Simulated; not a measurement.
## CaF2 with a Ca vacancy — gradients around a point defect

Defect: a Ca vacancy, cell charge -2, 47 atoms; a supercell of CaF2 (space group Pnma) built from a Materials Project structure (computed, not necessarily an observed phase), with the ions relaxed around the defect (PBE).

```cif
data_Ca15F32
_symmetry_space_group_name_H-M 'Cm'
_symmetry_Int_Tables_number 8
_cell_length_a 18.3346
_cell_length_b 7.1272
_cell_length_c 11.8582
_cell_angle_alpha 90.000
_cell_angle_beta 130.298
_cell_angle_gamma 90.000
loop_
_atom_site_label
_atom_site_type_symbol
_atom_site_symmetry_multiplicity
_atom_site_Wyckoff_symbol
_atom_site_fract_x
_atom_site_fract_y
_atom_site_fract_z
Ca1 Ca 2 a 0.3209 0.5000 0.0719
Ca2 Ca 2 a 0.3172 0.5000 0.5654
Ca3 Ca 2 a 0.3180 0.0000 0.0684
Ca4 Ca 4 b 0.4296 0.2475 0.4345
Ca5 Ca 4 b 0.9284 0.2533 0.9234
Ca8 Ca 2 a 0.6870 0.5000 0.6708
Ca9 Ca 2 a 0.6752 0.0000 0.1725
Ca10 Ca 2 a 0.6861 0.0000 0.6848
Ca11 Ca 2 a 0.1834 0.0000 0.1971
Ca12 Ca 4 b 0.5698 0.2509 0.3198
Ca13 Ca 4 b 0.5689 0.7502 0.8184
F16 F 2 a 0.4573 0.5000 0.3222
F17 F 2 a 0.9685 0.5000 0.8413
F18 F 2 a 0.4579 0.0000 0.3204
F19 F 2 a 0.4545 0.5000 0.8228
F20 F 4 b 0.7839 0.2239 0.6858
F21 F 4 b 0.2947 0.2531 0.1763
F24 F 2 a 0.5534 0.5000 0.6656
F25 F 2 a 0.5377 0.0000 0.1484
F26 F 2 a 0.0456 0.5000 0.6599
F27 F 2 a 0.5420 0.5000 0.1588
F28 F 4 b 0.6998 0.2320 0.3282
F29 F 4 b 0.7098 0.7532 0.8484
F32 F 4 b 0.5868 0.2486 0.5337
F33 F 4 b 0.0881 0.2405 0.0340
F36 F 2 a 0.6573 0.5000 0.4559
F37 F 2 a 0.1625 0.5000 0.9663
F38 F 2 a 0.6577 0.0000 0.4590
F39 F 2 a 0.6631 0.5000 0.9698
F40 F 4 b 0.4128 0.2468 0.1091
F41 F 4 b 0.9173 0.2319 0.6118
F44 F 2 a 0.8372 0.5000 0.8908
F45 F 2 a 0.3355 0.5000 0.3836
F46 F 2 a 0.8436 0.0000 0.9058
F47 F 2 a 0.8393 0.5000 0.3829
```

One atom of each set is listed; the run and its k-mesh use a cell of 47 atoms with edges of 9.84, 9.84, 9.84 Å.

The vacancy sits at fractional position (0.8191, 0.5000, 0.5686).

Level of theory: DFT, r2SCAN, plane waves and PAW, scalar-relativistic, 500 eV cutoff, Γ-centred 3×3×3 k-points, Fermi–Dirac smearing 0.01 eV, cell charge -2.

C_Q = eQV_zz/h, which is 24.18 MHz for Q = 1 b and V_zz = 10²¹ V/m²; η = (V_xx − V_yy)/V_zz.

Moments used: Q(43Ca) = -40.80 mb. A dash for C_Q marks nuclei without such a moment.

The last gradient column comes from a run on the pure host: its own cell of 12 atoms at the same lattice, r2SCAN, 5×8×4 k-points, ions relaxed with PBE. Small differences can come from the two k-meshes.

Task: List the sites by distance from the defect with their parameters.

Result: The run is not spin-polarised.

```
site  atoms alike  distance (Å)  V_zz (10²¹ V/m²)     η  C_Q (MHz)  V_zz (η) in the pure host
 F36            1          2.34             -1.63  0.44          –                1.48 (0.21)
 F41            2          2.44             -2.85  0.51          –                1.48 (0.21)
 F47            1          2.46             -2.91  0.52          –                1.48 (0.21)
 F17            1          2.55             -4.28  0.00          –               -1.54 (0.08)
 F20            2          2.72             -2.28  0.83          –               -1.54 (0.08)
 F28            2          2.91             -1.82  0.58          –               -1.54 (0.08)
 Ca8            1          3.34             -2.13  0.19       2.10               -1.79 (0.65)
 F40            2          5.73              1.52  0.54          –                1.48 (0.21)
 Ca1            1          6.90             -1.68  0.52       1.66               -1.79 (0.65)
```

The nearest sites are listed, then the nearest (where missing) and the farthest of each element: 9 of 35 sites, with |V_zz| up to 2.95 on the others.

Against the pure host, among the host's own atoms, the gradient tensor moves most on F17 at 2.55 Å, by 2.78 along its most changed direction (V_zz from -1.54 to -4.28); on Ca1, the farthest listed (6.90 Å), it moves by 0.96. On F36, F41, F47, F20 and F28 the largest value lies along another axis than in the host, so the two V_zz can't be compared directly.

The defect repeats with the cell of 47 atoms, so it feels its images. F40 and Ca1 lie about as near to a second image as to the first, so V_zz and η there (zeros too) aren't those beside a lone defect. A uniform background compensates the cell's charge.

Run times: of two timed runs behind this (inputs of 12 to 47 atoms), the shorter took 81 s of wall time and the longer 2.8 min, on 1 to 4 threads of Arm Neoverse V1 or Arm Neoverse V2. Launch command of the longer: `dft run input.yaml --threads 4 --pin off --max-ram 8192MiB --backend cpu --events-out ev --progress --plain --runs-dir out`. The machines were shared with other jobs. The program was a development build.
